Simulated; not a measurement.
An ordered 8-atom cell of LaYN2 on the wurtzite lattice (Pmc2_1): a single-point calculation in a PAW code (HSE06). Cell and atoms come from a relaxation with r2SCAN.

```yaml
crystal:
  lattice:
    - [4.056621644, 0.0, 0.0]
    - [0.0, 7.18702999, 0.0]
    - [0.0, 0.0, 5.3470570973]
  atoms:
    - { symbol: "Y", position: [0.0, 0.3417954713, 0.0344495888] }
    - { symbol: La, position: [0.5, 0.8297182049, 0.0419492459] }
    - { symbol: La, position: [0.5, 0.1702817951, 0.5419492459] }
    - { symbol: "Y", position: [0.0, 0.6582045287, 0.5344495888] }
    - { symbol: "N", position: [0.0, 0.3456408106, 0.6000226015] }
    - { symbol: "N", position: [0.5, 0.8171072805, 0.5735785638] }
    - { symbol: "N", position: [0.5, 0.1828927195, 0.0735785638] }
    - { symbol: "N", position: [0.0, 0.6543591894, 0.1000226015] }
kpoints:
  mp_grid: { grid: [4, 2, 4] }
  band_path:
    path:
      - [0.0, 0.0, 0.0]
      - [0.5, 0.0, 0.0]
      - [0.5, 0.5, 0.0]
      - [0.0, 0.5, 0.0]
      - [0.0, 0.0, 0.5]
      - [0.5, 0.0, 0.5]
      - [0.5, 0.5, 0.5]
      - [0.0, 0.5, 0.5]
    npoints: 1
hamiltonian:
  xc: hse06
scf:
  occupations: { method: fixed }
  n_extra_bands: 6
output:
  forces: true
  stress: true
  eigenvalues: true
```

Some lines of the output have been replaced by numbered gaps.
```
Functional definition: HSE06
Crystal: 8 atoms, lattice volume = 155.894 Å³
Basis set: ecut = 420 eV, 3041 PW (Γ)
Bands: 38, of which v1, the nominal top of the filled ones, is band 32 counted from 1 (31 counted from 0)
Symmetry: 4 space group operations
Space group: Pmc21 (ITA 26)
k-points: 18 of 32 (time reversal used)
[warm-up without exact exchange]
SCF 1 stopped early in 5 iterations: F = -21744.847975 eV  dr2 = 5.23e-5
[exact exchange on]
Exchange kernel: α = 0.2500, screened, ω = 0.2079 Å⁻¹, Wigner–Seitz truncation, v(0) = 1034.4861 eV·Å³, q-mesh 4×2×4
SCF 2 stopped early in 8 iterations: F = -21758.511658 eV  dr2 = 9.80e-6
hybrid outer 1: dexx = +4.949e-2 eV, tail = 1.04e-4 eV
SCF 3 converged in 8 iterations: F = -21758.510534 eV  dr2 = 4.29e-10
hybrid outer 2: dexx = +2.632e-6 eV, tail = 3.28e-8 eV, Δε = 3.39e-3 eV, ΔF = 9.81e-3 eV/Å
Free energy (F): -21758.510534 eV
[1]
--- Forces (eV/Å), atoms counted from 1 ---
[2]
--- Stress (GPa, compression-positive) ---
       -1.036975       0.000000       0.000000
        0.000000      -1.085208       0.000000
        0.000000       0.000000      -1.085163
  P = ⅓ Tr σ = -1.0691 GPa (-10.691 kbar)
--- Band table (eV; the first three rows and the last of 18) ---
[3]
```

The rows of the band table are 0: (0, 0, 0) = Γ, 1: (0, 0, 1/4), 2: (0, 0, -1/2) = Z, 17: (-1/2, -1/2, -1/2) = R.

Task: Fill in the blanks. They hold the forces, the Fermi energy and the band table.

Result:
```
[1]
Fermi energy:    8.840618 eV
[2]
  atom   1  Y       0.00000      0.03566    -0.05399
  atom   2  La      0.00000    -0.05639    -0.00650
  atom   3  La      0.00000      0.05639    -0.00650
  atom   4  Y       0.00000    -0.03566    -0.05399
  atom   5  N       0.00000    -0.03191      0.01956
  atom   6  N       0.00000      0.06031      0.04082
  atom   7  N       0.00000    -0.06031      0.04082
  atom   8  N       0.00000      0.03191      0.01956
[3]
  k-point 0: bands = […, 7.7365, 7.8312, 7.9949, 8.3201, 8.4821, 8.7457, 11.4375, 12.0600, 12.6350, 12.8075, …]
  k-point 1: bands = […, 7.4029, 7.5343, 7.5689, 7.7675, 7.9714, 8.2099, 11.9317, 12.5968, 12.9959, 13.2489, …]
  k-point 2: bands = […, 6.7812, 6.7812, 7.3568, 7.3568, 8.0273, 8.0273, 12.6737, 12.6737, 13.4767, 13.4767, …]
  k-point 17: bands = […, 7.3593, 7.3593, 7.9127, 7.9127, 8.4387, 8.4387, 12.7738, 12.7738, 13.3291, 13.3291, …]
```
Only the leading digits can be foreseen; the rest is this run's record.

The HSE06 gap is indirect, 2.59 eV (S to Γ–X (0.50 of the way from Γ)), below the direct gap of 2.69 eV at Γ. A second conduction valley, at Γ, lies only 7 meV higher, so their order isn't settled. Edges are sought over the mesh and the listed points. With the atoms held, the mean pressure is -1.1 GPa (compression positive). (The program warns that its thresholds are loose for a hybrid's stress.) The largest force is 0.07 eV/Å.

Command: `dft run input.yaml --threads 4 --pin off --max-ram 6451MiB --backend cpu --events-out ev --progress --plain --runs-dir out`. Wall time 2.4 min on 4 threads of Arm Neoverse V1, on a shared host; peak host memory 2.8 GiB.

These are computed values for a spin-unpolarised cell that may be hypothetical; none is a measurement.

The runs are scalar-relativistic, without spin-orbit coupling.

The meshes of the hybrids are coarse, so their gaps aren't converged to the digits shown.
